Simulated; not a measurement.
Trial structures of Hf3Br2: starts and ends

Method: DFT PBE, scalar-relativistic, plane waves, PAW. All cells share a 420 eV cutoff and Γ-centred k meshes spaced at most about 0.3 Å⁻¹ (about 0.25 or finer for metals, 2π included). No spin polarisation in the final relaxations.

Each guess was relaxed in cell and atoms at zero pressure, within the symmetry of its start. All energies are static (0 K, no zero-point motion). Coordination counts Br atoms around Hf (those within 1.25 times the shortest such distance or 1.15 times the sum of covalent radii, 1.27 where that leaves under three; a plus sign parts nearer from farther groups; the shortest distance is added where it exceeds 1.18 times the sum of covalent radii; a slash parts the counts of unlike sites).

```tsv
guess	made from	start group	V start (Å³/atom)	end group	V end (Å³/atom)	coordination at the end	gap on mesh (eV)	E over the lowest end (meV/atom)
1	random cell	I4/mmm	39.4	I4/mmm	25.1	Hf 2/4+4	0	1103
2	random cell	Pm-3m	27.1	Pm-3m	25.2	Hf 2+4	0	1496
3	Ce2O3 type	P-3m1	22.1	P-3m1 (anti-La2O3 (A sesquioxide))	23.2	Hf 4/6	0	1062
4	Cd3P2 type	Pn-3m	25.3	?	?	?	?	?
5	Nb3Au2 type	I4/mmm	25.7	I4/mmm	26.7	Hf 2 from 3.9 Å/4	0	0
```

Guess 4 as it starts:

```xyz
10
Lattice="6.3269 0.0000 0.0000 0.0000 6.3269 0.0000 0.0000 0.0000 6.3269" Properties=species:S:1:pos:R:3 pbc="T T T"
Hf    0.0000    3.1635    3.1635
Hf    0.0000    3.1635    0.0000
Hf    3.1635    0.0000    3.1635
Hf    0.0000    0.0000    3.1635
Hf    3.1635    0.0000    0.0000
Hf    3.1635    3.1635    0.0000
Br    1.5817    1.5817    1.5817
Br    1.5817    4.7452    4.7452
Br    4.7452    4.7452    1.5817
Br    4.7452    1.5817    4.7452
```

Question: Predict the end of this guess and its energy over the lowest end.

Answer: It ends in space group Pn-3m (No. 224), with a = 6.372 Å, 25.9 Å³/atom and no gap. It lies 1.18 eV/atom over the lowest end, above guess 1 and below guess 2. Counting Br atoms around Hf, this end has Hf 4 and the lowest (guess 5) has Hf 2 from 3.9 Å/4.

```
Hf Br
1.0
     6.37203    0.00000    0.00000
     0.00000    6.37203    0.00000
     0.00000    0.00000    6.37203
Hf Br
6 4
Cartesian
  0.0000 3.1860 3.1860
  0.0000 3.1860 0.0000
  3.1860 0.0000 3.1860
  0.0000 0.0000 3.1860
  3.1860 0.0000 0.0000
  3.1860 3.1860 0.0000
  1.5930 1.5930 1.5930
  1.5930 4.7790 4.7790
  4.7790 4.7790 1.5930
  4.7790 1.5930 4.7790
```

Formation energies are uncorrected and refer to the elements' standard structures at the same level. The references include crystalline Br.

Question: Is the lowest end bound against the elements?

Answer: Yes: its formation energy is −0.54 eV/atom. It lies below the elements, which doesn't yet make it stable against other compounds or structures.

Weakly bound directions are ill-defined at this level, which has no dispersion term (I4/mmm at 26.7 Å³/atom), and this can change margins and order among such cells. Spin–orbit coupling, which can matter for Hf, is left out. The zero gap of I4/mmm at 26.7 Å³/atom may come from the functional, which often closes small gaps, or the cell may be a true semimetal. The reference form of Br is held partly by dispersion forces, which this level lacks. Cells relaxed within their symmetry can be saddle points. A lower structure may well exist outside this small set. Some candidate types were left out of the draw beforehand, so a known form may be missing.

Time and hardware: 5 of the runs behind this (PBE cell relaxation; inputs of 5 to 10 atoms) took 33 s to 9.7 min of wall time each (median 2.1 min), on one thread of Intel Xeon 6975P-C (Granite Rapids). Launch command: `dft run input.yaml --threads 1 --pin off --max-ram 2560MiB --backend cpu --events-out ev --progress --plain --runs-dir out`. The hosts were shared, and the program was a development build.
